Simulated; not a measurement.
# Equation of state of platinum, omega (AlB2-type)

These are results of DFT, LDA (PW92), plane waves (420 eV) with PAW, scalar-relativistic, not measurements. The PAW files were generated under PBE, with cores re-solved for the functional.

The cell is scaled uniformly from the relaxed one, with fractional coordinates and shape fixed. Energies are extrapolated to zero smearing, pressures are those at the given smearing. Magnetic state: spin not included.

```json
{"V (Å³/atom)": "13.300", "E − E₀ (meV/atom)": "254.9", "P (GPa)": "52.01"}
{"V (Å³/atom)": "13.904", "E − E₀ (meV/atom)": "102.6", "P (GPa)": "30.26"}
{"V (Å³/atom)": "14.509", "E − E₀ (meV/atom)": "23.0", "P (GPa)": "13.30"}
{"V (Å³/atom)": "15.114", "E − E₀ (meV/atom)": "0.0", "P (GPa)": "0.09"}
{"V (Å³/atom)": "15.718", "E − E₀ (meV/atom)": "21.0", "P (GPa)": "-10.16"}
{"V (Å³/atom)": "16.323", "E − E₀ (meV/atom)": "76.2", "P (GPa)": "-18.08"}
{"V (Å³/atom)": "16.927", "E − E₀ (meV/atom)": "157.6", "P (GPa)": "-24.16"}
```

(1) Fit a third-order Birch-Murnaghan equation.

Results:

(1) V₀ = 15.10 Å³/atom, B₀ = 291 GPa, B₀′ = 5.3.

Cost: 7 timed runs behind this (inputs of 3 atoms) took 1.1 to 1.6 s of wall time each (median 1.1 s), on 2 threads (processor not recorded). The program was a development build.
